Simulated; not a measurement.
**ZnSe2: one candidate of a structure search**

The task: take a trial cell of ZnSe2 to zero force and stress.

Program: an electronic-structure code. Level of theory: DFT PBE, scalar-relativistic, plane waves, PAW. These are calculated values, not measurements.

### 1 The system as given

The structure is tetragonal, space group P4_2/mnm (No. 136). The conventional cell has a = 5.884 Å, b = 5.884 Å, c = 3.974 Å, α = 90.00°, β = 90.00°, γ = 90.00°. Around Zn (site symmetry mmm) lie 6 Se at 2.49 to 2.59 Å. Se (site symmetry m2m) has 3 Zn at 2.49 to 2.59 Å as nearest neighbours.

Structure file:

```
Zn Se
1.0
     5.88377    0.00000    0.00000
     0.00000    5.88377    0.00000
     0.00000    0.00000    3.97427
Zn Se
2 4
Direct
  0.00000 0.00000 0.00000
  0.50000 0.50000 0.50000
  0.29964 0.29964 0.00000
  0.70036 0.70036 0.00000
  0.79964 0.20036 0.50000
  0.20036 0.79964 0.50000
```

A structure generator made this guess: species swapped into a database cell of VO2 (P4_2/mnm, No. 136), with Zn on the V sites and Se on the O sites. The dimensions are guesses.

### 2 The guess as it stands, on a coarse mesh

File input.yaml:

```yaml
crystal:
  lattice:
    - [5.88377323, 0.0, 0.0]
    - [0.0, 5.88377323, 0.0]
    - [0.0, 0.0, 3.97427342]
  atoms:
    - { symbol: Zn, position: [0.0, 0.0, 0.0] }
    - { symbol: Zn, position: [0.5, 0.5, 0.5] }
    - { symbol: Se, position: [0.299642, 0.299642, 0.0] }
    - { symbol: Se, position: [0.700358, 0.700358, 0.0] }
    - { symbol: Se, position: [0.799642, 0.200358, 0.5] }
    - { symbol: Se, position: [0.200358, 0.799642, 0.5] }
basis:
  ecutwfc: 420
kpoints:
  mp_grid: { grid: [4, 4, 4] }
hamiltonian:
  xc: pbe
scf:
  occupations: { method: gaussian, width: 0.1 }
  lower_state_search: "off"
output:
  forces: true
  stress: true
  eigenvalues: true
```

Started as:

```sh
$ dft run input.yaml --threads 1 --pin off --max-ram 2560MiB --backend cpu --events-out ev --progress --plain --runs-dir out
```

Standard output, cut to the lines that bear on the results:

```text
[...]
SCF converged after 7 iterations
Free energy (F): -28513.673480 eV
[...]
E sigma→0 (E₀):  -28513.655547 eV
Entropy (-TS):   -0.035865 eV (-5.978 meV/atom)
Fermi energy:    7.277807 eV
[...]
--- Forces (eV/Å), atoms counted from 1 ---
  atom   1  Zn     0.00000000    -0.00000000     0.00000000
  atom   2  Zn     0.00000000     0.00000000     0.00000000
  atom   3  Se     0.29770552     0.29770552     0.00000000
  atom   4  Se    -0.29770552    -0.29770552     0.00000000
  atom   5  Se     0.29770552    -0.29770552     0.00000000
  atom   6  Se    -0.29770552     0.29770552     0.00000000
[...]
--- Stress (GPa, compression-positive) ---
        0.833012       0.000000       0.000000
        0.000000       0.833012       0.000000
        0.000000       0.000000      -1.067525
  P = ⅓ Tr σ = 0.1995 GPa (1.995 kbar)
--- Band table (eV; the first three rows and the last of 18) ---
[...]
```

It took 8.4 s on 1 thread of Intel Xeon at 2.70GHz, shared host; peak memory 0.45 GiB.

The probe gives pressure 0.2 GPa, largest force 0.42 eV/Å, gap on this mesh none (metal). The relaxation goes to the converged mesh at once.

### 3 Final relaxation

Edit input.yaml of step 2 so:

```diff
@@ -15,3 +15,3 @@
 kpoints:
-  mp_grid: { grid: [4, 4, 4] }
+  mp_grid: { grid: [6, 6, 10] }
 hamiltonian:
@@ -20,3 +20,2 @@
   occupations: { method: gaussian, width: 0.1 }
-  lower_state_search: "off"
 output:
@@ -25 +24,6 @@
   eigenvalues: true
+relax:
+  adjacent_minimum: "off"
+  f_tol: 0.01
+  max_steps: 80
+  cell: { stress_tol: 0.05 }
```

Started as:

```sh
$ dft run input.yaml --threads 1 --pin off --max-ram 2560MiB --backend cpu --events-out ev --progress --plain --runs-dir out
```

Standard output:

```text
Warning: RAYON_NUM_THREADS=1 ignored (pool sized by the plan → 1); use --threads N
Engine: dft, x86_64-unknown-linux-gnu
Pseudopotentials: kind: paw
Pseudopotential: Zn, paw, valence charge 12, recommended cutoff 420 eV (normal), Zn.paw
Pseudopotential: Se, paw, valence charge 16, recommended cutoff 420 eV (normal), Se.paw
Functional definition: PBE
  parameter kappa = 0.804
  parameter beta = 0.06672455060314922
  exchange = pbe_x(kappa = kappa, mu = beta*pi^2/3)
  correlation = pbe_c(beta = beta)
Crystal: 6 atoms, lattice volume = 137.585 Å³
Basis set: ecut = 420 eV, 2689 PW (Γ), exchange–correlation on 80×80×54 points (8 copies of the dense FFT grid, shifted against one another)
Bands: 53, of which v1, the nominal top of the filled ones, is band 44 counted from 1 (43 counted from 0)
Symmetry: 16 space group operations
Space group: P42/mnm (ITA 136), of the structure as read, at distance tolerance 5.2e-5 Å
k-points: 60 of 360
Non-local potential: Zn, projectors of the file, l = 0: 2, l = 1: 2, l = 2: 3, l = 3: 1
Non-local potential: Se, projectors of the file, l = 0: 2, l = 1: 2, l = 2: 3, l = 3: 1
PAW form: soft (Blöchl's): semilocal exchange-correlation on the pseudo side does not see the compensation charge
PAW one-centre angular grid: Zn, 590 points (default); XC on 64 Gauss nodes
PAW one-centre angular grid: Se, 590 points (default); XC on 64 Gauss nodes
Initial density: superposition of atomic densities (neutral atoms: chi_scale 0, normalization atom), corrected by the library's trained network
Initial wavefunctions: pseudopotential atomic-orbital guess
Functional: x = pbe(κ = 0.804, μ = 0.2195149727645171), c = pbe(β = 0.06672455060314922)
SCF iter   1: F=—  HF=-28513.727914 eV  |F-HF|=—  |Δ(HF+E_count)|=         —  Δρ=2.91e-3  dr2=7.10e-3  ethr=1.77e-3  ⟨swp⟩=6.4  Hψ=12005  notcnv=0  defer=66
preconditioner: auto → LDOS  [metal: Δε(μ)=0.015 eV  Ē_g=10.640 eV  σ=0.100 eV  W_gap=0.08  n_scr=38 (ndim 8)  ℏωp=21.9 eV  f_vac=0.038  D(μ)=5.70/eV (n_scr^D=46)  β→1.0]
SCF iter   2: F=—  HF=-28513.729109 eV  |F-HF|=—  |Δ(HF+E_count)|=   1.20e-3  Δρ=2.14e-3  dr2=3.80e-3  ethr=8.07e-6  ⟨swp⟩=2.0  Hψ=6098  notcnv=0  defer=97
SCF iter   3: F=—  HF=-28513.727186 eV  |F-HF|=—  |Δ(HF+E_count)|=   1.92e-3  Δρ=8.44e-4  dr2=7.66e-4  ethr=4.31e-6  ⟨swp⟩=2.0  Hψ=4400  notcnv=0  defer=97
SCF iter   4: F=—  HF=-28513.726956 eV  |F-HF|=—  |Δ(HF+E_count)|=   2.29e-4  Δρ=2.79e-4  dr2=8.89e-5  ethr=8.71e-7  ⟨swp⟩=2.0  Hψ=3681  notcnv=0  defer=97
SCF iter   5: F=—  HF=-28513.726832 eV  |F-HF|=—  |Δ(HF+E_count)|=   1.24e-4  Δρ=4.64e-5  dr2=1.95e-6  ethr=1.01e-7  ⟨swp⟩=2.0  Hψ=4243  notcnv=0  defer=97
SCF iter   6: F=—  HF=-28513.726833 eV  |F-HF|=—  |Δ(HF+E_count)|=   6.53e-7  Δρ=9.26e-6  dr2=1.12e-7  ethr=2.21e-9  ⟨swp⟩=2.8  Hψ=6073  notcnv=0  defer=97
SCF iter   7: F=-28513.726833 eV  HF=-28513.726833 eV  |F-HF|=7.64e-10  |Δ(HF+E_count)|=   2.61e-8  Δρ=3.22e-6  dr2=1.36e-8  ethr=1.14e-10  ⟨swp⟩=8.9  Hψ=13981  notcnv=0
SCF 1 converged in 7 iterations: F = -28513.726833 eV  dr2 = 1.36e-8
relax step   1: F+E_penalty+E_count = -28513.72683316 eV  Δ(F+E_penalty+E_count) = +0.000e0 eV  max|allowed force component| = 2.706e-1 eV/Å  Δτ_max = 0.0000 Å  P = +0.023 GPa  Ω = 137.585 Å³  (7 SCF iters, dr2 threshold 1.00e-7 eV, accepted)
Crystal: 6 atoms, lattice volume = 137.276 Å³
Initial density: handed on by an earlier stage of this run
Initial wavefunctions: those handed on with the density
iter 1 solved again at ethr=7.89e-6 eV; its pass at ethr=3.10e-3 eV (dr2=6.94e-3 eV) is discarded
SCF iter   1: F=—  HF=-28513.781209 eV  |F-HF|=—  |Δ(HF+E_count)|=         —  Δρ=2.73e-3  dr2=6.79e-3  ethr=7.89e-6  ⟨swp⟩=2.0  Hψ=11472  notcnv=0
preconditioner: auto → LDOS  [metal: Δε(μ)=0.007 eV  Ē_g=10.655 eV  σ=0.100 eV  W_gap=0.04  n_scr=38 (ndim 8)  ℏωp=22.0 eV  f_vac=0.045  D(μ)=5.63/eV (n_scr^D=46)  β→1.0]
SCF iter   2: F=—  HF=-28513.780418 eV  |F-HF|=—  |Δ(HF+E_count)|=   7.91e-4  Δρ=9.52e-4  dr2=1.19e-3  ethr=7.72e-6  ⟨swp⟩=2.1  Hψ=4819  notcnv=0
SCF iter   3: F=—  HF=-28513.780097 eV  |F-HF|=—  |Δ(HF+E_count)|=   3.21e-4  Δρ=2.56e-4  dr2=9.11e-5  ethr=1.35e-6  ⟨swp⟩=2.0  Hψ=4628  notcnv=0
SCF iter   4: F=—  HF=-28513.780032 eV  |F-HF|=—  |Δ(HF+E_count)|=   6.50e-5  Δρ=5.27e-5  dr2=3.72e-6  ethr=1.04e-7  ⟨swp⟩=2.0  Hψ=4433  notcnv=0
SCF iter   5: F=—  HF=-28513.780033 eV  |F-HF|=—  |Δ(HF+E_count)|=   7.66e-7  Δρ=5.91e-5  dr2=2.95e-6  ethr=6.82e-10  ⟨swp⟩=6.9  Hψ=14042  notcnv=0
SCF iter   6: F=-28513.780032 eV  HF=-28513.780032 eV  |F-HF|=3.61e-7  |Δ(HF+E_count)|=   9.93e-7  Δρ=1.86e-5  dr2=3.22e-7  ethr=6.82e-10  ⟨swp⟩=3.0  Hψ=12080  notcnv=0
SCF 2 converged in 6 iterations: F = -28513.780032 eV  dr2 = 3.22e-7
relax step   2: F+E_penalty+E_count = -28513.78003153 eV  Δ(F+E_penalty+E_count) = -5.320e-2 eV  max|allowed force component| = 2.045e-1 eV/Å  Δτ_max = 0.0383 Å  P = +0.138 GPa  Ω = 137.276 Å³  energy of the carried Pulay correction = +7.660e-5 eV  (6 SCF iters, dr2 threshold 6.00e-7 eV, accepted)
Crystal: 6 atoms, lattice volume = 139.890 Å³
Basis set: ecut = 420 eV, 2729 PW (Γ), exchange–correlation on 80×80×54 points (8 copies of the dense FFT grid, shifted against one another)
iter 1 solved again at ethr=1.23e-4 eV; its pass at ethr=3.10e-3 eV (dr2=1.08e-1 eV) is discarded
SCF iter   1: F=—  HF=-28513.875081 eV  |F-HF|=—  |Δ(HF+E_count)|=         —  Δρ=1.03e-2  dr2=1.05e-1  ethr=1.23e-4  ⟨swp⟩=2.0  Hψ=17180  notcnv=0
preconditioner: auto → LDOS  [metal: Δε(μ)=0.022 eV  Ē_g=10.664 eV  σ=0.100 eV  W_gap=0.13  n_scr=38 (ndim 8)  ℏωp=21.8 eV  f_vac=0.067  D(μ)=4.31/eV (n_scr^D=38)  β→1.0]
SCF iter   2: F=—  HF=-28513.859734 eV  |F-HF|=—  |Δ(HF+E_count)|=   1.53e-2  Δρ=3.46e-3  dr2=1.42e-2  ethr=1.19e-4  ⟨swp⟩=2.1  Hψ=5166  notcnv=0
SCF iter   3: F=—  HF=-28513.857190 eV  |F-HF|=—  |Δ(HF+E_count)|=   2.54e-3  Δρ=1.20e-3  dr2=2.02e-3  ethr=1.62e-5  ⟨swp⟩=2.0  Hψ=5181  notcnv=0  defer=1
SCF iter   4: F=—  HF=-28513.856718 eV  |F-HF|=—  |Δ(HF+E_count)|=   4.72e-4  Δρ=2.19e-4  dr2=8.77e-5  ethr=2.29e-6  ⟨swp⟩=2.0  Hψ=4254  notcnv=0  defer=1
SCF iter   5: F=—  HF=-28513.856717 eV  |F-HF|=—  |Δ(HF+E_count)|=   1.25e-6  Δρ=2.29e-4  dr2=4.10e-5  ethr=9.97e-8  ⟨swp⟩=2.0  Hψ=5696  notcnv=0  defer=1
SCF iter   6: F=—  HF=-28513.856700 eV  |F-HF|=—  |Δ(HF+E_count)|=   1.68e-5  Δρ=3.15e-5  dr2=8.61e-7  ethr=4.66e-8  ⟨swp⟩=3.0  Hψ=6458  notcnv=0  defer=1
SCF iter   7: F=-28513.856701 eV  HF=-28513.856701 eV  |F-HF|=1.28e-7  |Δ(HF+E_count)|=   3.56e-7  Δρ=1.40e-5  dr2=1.65e-7  ethr=6.82e-10  ⟨swp⟩=9.9  Hψ=15465  notcnv=0
SCF 3 converged in 7 iterations: F = -28513.856701 eV  dr2 = 1.65e-7
relax step   3: F+E_penalty+E_count = -28513.85670060 eV  Δ(F+E_penalty+E_count) = -7.667e-2 eV  max|allowed force component| = 1.120e-1 eV/Å  Δτ_max = 0.1261 Å  P = +0.881 GPa  Ω = 139.890 Å³  energy of the carried Pulay correction = -5.675e-4 eV  (7 SCF iters, dr2 threshold 6.00e-7 eV, accepted)
[... 11 lines left out ...]
relax step   4: F+E_penalty+E_count = -28513.84725319 eV  Δ(F+E_penalty+E_count) = +9.447e-3 eV  max|allowed force component| = 6.150e-2 eV/Å  Δτ_max = 0.0299 Å  P = -1.513 GPa  Ω = 145.248 Å³  energy of the carried Pulay correction = -1.851e-3 eV  (6 SCF iters, dr2 threshold 6.00e-7 eV, rejected (line search))
[... 14 lines left out ...]
relax step   5: F+E_penalty+E_count = -28513.86903731 eV  Δ(F+E_penalty+E_count) = -1.234e-2 eV  max|allowed force component| = 1.208e-2 eV/Å  Δτ_max = 0.0276 Å  P = -0.008 GPa  Ω = 140.976 Å³  energy of the carried Pulay correction = -8.315e-4 eV  (9 SCF iters, accepted)
[... 9 lines left out ...]
relax step   6: F+E_penalty+E_count = -28513.86959107 eV  Δ(F+E_penalty+E_count) = -5.538e-4 eV  max|allowed force component| = 1.257e-3 eV/Å  Δτ_max = 0.0058 Å  P = -0.020 GPa  Ω = 140.902 Å³  energy of the carried Pulay correction = -8.137e-4 eV  (5 SCF iters, dr2 threshold 4.51e-8 eV, accepted)
[... 9 lines left out ...]
relax step   7: F+E_penalty+E_count = -28513.86965501 eV  Δ(F+E_penalty+E_count) = -6.394e-5 eV  max|allowed force component| = 4.386e-4 eV/Å  Δτ_max = 0.0015 Å  P = -0.004 GPa  Ω = 140.866 Å³  energy of the carried Pulay correction = -8.050e-4 eV  (5 SCF iters, dr2 threshold 1.29e-8 eV, accepted)
Basis set: ecut = 420 eV, 2737 PW (Γ), exchange–correlation on 90×90×54 points (8 copies of the dense FFT grid, shifted against one another)
Initial wavefunctions: pseudopotential atomic-orbital guess (no wavefunctions were taken with the density)
iter 1 solved again at ethr=1.54e-7 eV; its pass at ethr=3.10e-3 eV (dr2=1.35e-4 eV) is discarded
SCF iter   1: F=—  HF=-28513.858771 eV  |F-HF|=—  |Δ(HF+E_count)|=         —  Δρ=6.52e-4  dr2=1.59e-5  ethr=1.54e-7  ⟨swp⟩=3.0  Hψ=20853  notcnv=0
preconditioner: auto → LDOS  [metal: Δε(μ)=0.025 eV  Ē_g=10.668 eV  σ=0.100 eV  W_gap=0.14  n_scr=38 (ndim 8)  ℏωp=21.7 eV  f_vac=0.067  D(μ)=4.63/eV (n_scr^D=38)  β→1.0]
SCF iter   2: F=—  HF=-28513.870385 eV  |F-HF|=—  |Δ(HF+E_count)|=   1.16e-2  Δρ=5.52e-5  dr2=3.51e-6  ethr=1.80e-8  ⟨swp⟩=2.3  Hψ=4683  notcnv=0
SCF iter   3: F=—  HF=-28513.870383 eV  |F-HF|=—  |Δ(HF+E_count)|=   2.30e-6  Δρ=3.94e-5  dr2=1.21e-6  ethr=3.99e-9  ⟨swp⟩=2.0  Hψ=4575  notcnv=0
SCF iter   4: F=—  HF=-28513.870384 eV  |F-HF|=—  |Δ(HF+E_count)|=   1.40e-6  Δρ=7.65e-6  dr2=8.73e-8  ethr=1.37e-9  ⟨swp⟩=2.0  Hψ=4233  notcnv=0
SCF iter   5: F=—  HF=-28513.870384 eV  |F-HF|=—  |Δ(HF+E_count)|=   1.79e-7  Δρ=3.11e-6  dr2=2.20e-8  ethr=9.92e-11  ⟨swp⟩=2.0  Hψ=4580  notcnv=0
SCF iter   6: F=—  HF=-28513.870384 eV  |F-HF|=—  |Δ(HF+E_count)|=  2.15e-10  Δρ=6.91e-7  dr2=5.22e-10  ethr=2.50e-11  ⟨swp⟩=2.5  Hψ=5909  notcnv=0
SCF iter   7: F=-28513.870384 eV  HF=-28513.870384 eV  |F-HF|=5.09e-11  |Δ(HF+E_count)|=  3.64e-11  Δρ=2.03e-7  dr2=4.17e-11  ethr=1.00e-12  ⟨swp⟩=3.1  Hψ=14156  notcnv=0
SCF 8 converged in 7 iterations: F = -28513.870384 eV  dr2 = 4.17e-11
relax step   8: F+E_penalty+E_count = -28513.87038444 eV  Δ(F+E_penalty+E_count) = -7.294e-4 eV  max|allowed force component| = 4.039e-4 eV/Å  Δτ_max = 0.0000 Å  P = -0.006 GPa  Ω = 140.866 Å³  stress off target by 7.07e-3 GPa  SCF on the basis re-selected at this cell (its energy is not comparable with the rows above)  (7 SCF iters)
basis re-selected at this cell: Δ(F+E_penalty+E_count) = -7.294e-4 eV, ΔP = -0.002 GPa vs the last step (what re-selecting the basis moved, of the pressure what is left beyond the Pulay correction that the steps carried, after the strain that the cell walked since its last selection, with what the two solves' SCF thresholds leave and, on support functions, any second-order correction that the steps lacked; it is no measure of the basis error at this ecutwfc). The dense FFT grid was sized anew with the basis: this SCF ran on 45×45×27 points, the steps before it on 40×40×27, so part of this shift can come from that change (see relax.cell in the input reference). This SCF's stress stands 7.07e-3 GPa from its target on what of the cell is left free (relax.cell.stress_tol is 5.00e-2 GPa) and its largest allowed force component is 4.04e-4 eV/Å (relax.f_tol is 1.00e-2 eV/Å): within both
SCF converged after 7 iterations
Free energy (F): -28513.870384 eV
Harris-Foulkes:  -28513.870384 eV  (|F-HF|=5.09e-11)
Internal energy: -28513.847233 eV  (E = F + TS)
E sigma→0 (E₀):  -28513.858809 eV
Entropy (-TS):   -0.023152 eV (-3.859 meV/atom)
Fermi energy:    6.971237 eV
--- Per-component energies (eV) ---
  E_band       = -1565.773262
  E_kinetic    = 729.831434
  E_local      = -13637.463860  (includes V_loc(G=0)·N_el)
  E_nonlocal   = -1155.483780
  E_hartree    = 6452.920959
  E_xc         = -687.728269
  E_vxc        = -492.015561  (∫ρ·V_xc dr)
  E_paw        = -11299.671748  (= ΣΔE_a)
  E_vpaw       = 83.519696  (= ΣTr[D̂ρ^β])
  E_aug_tail   = -0.002996  (compensation charges beyond the density's cutoff)
  E_ewald      = -8916.248974
  E_smearing   = -0.023152  (= −TS)
  E_closure    = 0.000000  (closes the sum)
  Σ components = -28513.870384   (vs F -28513.870384, Δ=0.00e0)
--- Forces (eV/Å), atoms counted from 1 ---
  atom   1  Zn    -0.00000000     0.00000000     0.00000000
  atom   2  Zn     0.00000000     0.00000000     0.00000000
  atom   3  Se     0.00040393     0.00040393     0.00000000
  atom   4  Se    -0.00040393    -0.00040393     0.00000000
  atom   5  Se     0.00040393    -0.00040393     0.00000000
  atom   6  Se    -0.00040393     0.00040393     0.00000000
  max |Σ_I F_I| component: 1.73e-18 eV/Å
--- Stress (GPa, compression-positive) ---
       -0.004860       0.000000       0.000000
        0.000000      -0.004860       0.000000
        0.000000       0.000000      -0.007070
  P = ⅓ Tr σ = -0.0056 GPa (-0.056 kbar)
--- Band table (eV; the first three rows and the last of 60) ---
  k-point 0: bands = ["-40.4945", "-40.4944", "-40.4911", "-40.4911", "-40.4868", "-40.4858", "-40.4854", "-40.4854", "-40.4279", "-40.4279", "-40.4275", "-40.4267", "-40.3703", "-40.3699", "-40.3699", "-40.3694", "-40.3644", "-40.3642", "-40.3639", "-40.3639", "-6.8217", "-5.3801", "-5.1109", "-5.1109", "-0.2076", "-0.1721", "-0.1244", "-0.1244", "0.1534", "0.2264", "0.2520", "0.2520", "0.2748", "0.4411", "1.4661", "4.0043", "4.0043", "4.1921", "4.4241", "5.4475", "6.1809", "7.0713", "7.0713", "7.5488", "7.5488", "7.8078", "8.9831", "10.3569", "11.9700", "11.9700", "13.1738", "13.3052", "15.5525"]
  k-point 1: bands = ["-40.4945", "-40.4943", "-40.4910", "-40.4910", "-40.4868", "-40.4858", "-40.4854", "-40.4854", "-40.4279", "-40.4279", "-40.4275", "-40.4267", "-40.3703", "-40.3699", "-40.3699", "-40.3694", "-40.3643", "-40.3642", "-40.3639", "-40.3639", "-6.7592", "-5.3633", "-5.0961", "-5.0961", "-0.1900", "-0.1377", "-0.0982", "-0.0982", "0.1614", "0.2248", "0.2428", "0.2428", "0.2757", "0.4276", "1.3918", "4.1012", "4.1012", "4.2569", "4.2656", "5.3170", "5.5821", "6.5446", "6.5446", "7.6044", "7.6044", "7.6989", "9.5978", "10.8349", "12.5229", "12.5229", "12.5421", "14.1603", "15.4997"]
  k-point 2: bands = ["-40.4944", "-40.4943", "-40.4910", "-40.4910", "-40.4868", "-40.4859", "-40.4854", "-40.4854", "-40.4279", "-40.4279", "-40.4275", "-40.4268", "-40.3703", "-40.3699", "-40.3699", "-40.3695", "-40.3642", "-40.3641", "-40.3638", "-40.3638", "-6.5789", "-5.3311", "-5.0573", "-5.0573", "-0.1438", "-0.0443", "-0.0212", "-0.0212", "0.1828", "0.2214", "0.2215", "0.2215", "0.2774", "0.3783", "1.1990", "4.0140", "4.2290", "4.3786", "4.3786", "4.4510", "5.3361", "5.6163", "5.6163", "7.3834", "7.4713", "7.4713", "10.1831", "11.8741", "12.7237", "13.7272", "13.7272", "14.3469", "15.0691"]
  k-point 59: bands = ["-40.4942", "-40.4942", "-40.4908", "-40.4908", "-40.4865", "-40.4865", "-40.4854", "-40.4854", "-40.4279", "-40.4279", "-40.4271", "-40.4271", "-40.3700", "-40.3700", "-40.3699", "-40.3699", "-40.3639", "-40.3639", "-40.3637", "-40.3637", "-5.5716", "-5.5716", "-5.0252", "-5.0252", "0.0377", "0.0377", "0.1134", "0.1134", "0.2483", "0.2483", "0.2684", "0.2684", "0.3147", "0.3147", "0.9956", "0.9956", "3.1486", "3.1486", "5.2181", "5.2181", "6.0837", "6.0837", "6.6107", "6.6107", "6.6797", "6.6797", "10.2932", "10.2932", "13.2354", "13.2354", "13.8567", "13.8567", "14.9804"]
--- Relaxed structure (7 steps of the walk, 6 accepted, 1 SCFs on fresh bases) ---
  F+E_penalty+E_count = -28513.87038444 eV   max|allowed force component| = 4.039e-4 eV/Å   (the final SCF, on the basis selected at the relaxed cell)
  cell:  # Å, volume = 140.8663 Å³
    - [6.0436319486429015, -1.8657730083097305e-33, 0.0]
    - [-1.8657730083097305e-33, 6.0436319486429015, 0.0]
    - [0.0, 0.0, 3.8566577225551875]
  atoms:
    - { symbol: Zn, position: [-2.3955084078438507e-19, 2.211238530317397e-19, 0.0] }
    - { symbol: Zn, position: [0.5, 0.5, 0.5] }
    - { symbol: Se, position: [0.3151941232010941, 0.315194123201094, 0.0] }
    - { symbol: Se, position: [0.6848058767989059, 0.6848058767989059, 0.0] }
    - { symbol: Se, position: [0.8151941232010941, 0.18480587679890595, 0.5] }
    - { symbol: Se, position: [0.18480587679890595, 0.8151941232010941, 0.5] }
```

It took 4.5 min on 1 thread of Intel Xeon at 2.70GHz, shared host; peak memory 0.64 GiB.

Step by step:

| step | E - E(step 1) (eV/cell) | largest force component (eV/Å) | pressure (GPa) | volume (Å³) |
| --- | --- | --- | --- | --- |
| 1 | 0.0000 | 0.2706 | 0.02 | 137.58 |
| 2 | -0.0532 | 0.2045 | 0.14 | 137.28 |
| 3 | -0.1299 | 0.1120 | 0.88 | 139.89 |
| 4 | -0.1204 | 0.0615 | -1.51 | 145.25 |
| 5 | -0.1422 | 0.0121 | -0.01 | 140.98 |
| 6 | -0.1428 | 0.0013 | -0.02 | 140.90 |
| 7 | -0.1428 | 0.0004 | 0.00 | 140.87 |
| 8 | -0.1436 | 0.0004 | -0.01 | 140.87 |

Step 1 is the start. Step 8 repeats the geometry before it on a plane-wave basis chosen anew for that cell, so its energy need not be comparable with the rows above. Step 4 was tried and not accepted.

|  | before | after | change |
| --- | --- | --- | --- |
| a (Å) | 5.884 | 6.044 | +2.7 % |
| b (Å) | 5.884 | 6.044 | +2.7 % |
| c (Å) | 3.974 | 3.857 | -3.0 % |
| volume (Å³/atom) | 22.93 | 23.48 | +2.4 % |
| shortest distance (Å) | 2.493 | 2.493 | 0.0 % |
| space group (0.01 Å) | P4_2/mnm | P4_2/mnm | same |

Forces and stress were held to the start's 16 operations: a distortion of lower symmetry was not tested.

### 4 Summary of results

| quantity | value |
| --- | --- |
| symmetry at the end (tolerance 0.05 Å) | space group P4_2/mnm (No. 136) |
| conventional cell | a = 6.044 Å, b = 6.044 Å, c = 3.857 Å, α = 90.00°, β = 90.00°, γ = 90.00° |
| volume | 23.48 Å³/atom |
| energy over the elements | +0.09 eV/atom |
| gap on the mesh | none (metal) |

What this shows: The space group P4_2/mnm (No. 136) is kept, and the volume per atom grows by 2.4 % from the first guess. With a positive formation energy it can't be a ground state. No finished test with a distortion of lower symmetry is shown, so the end may be a saddle point. Spin polarisation is off in the runs that give these values; a magnetic solution could lie lower.
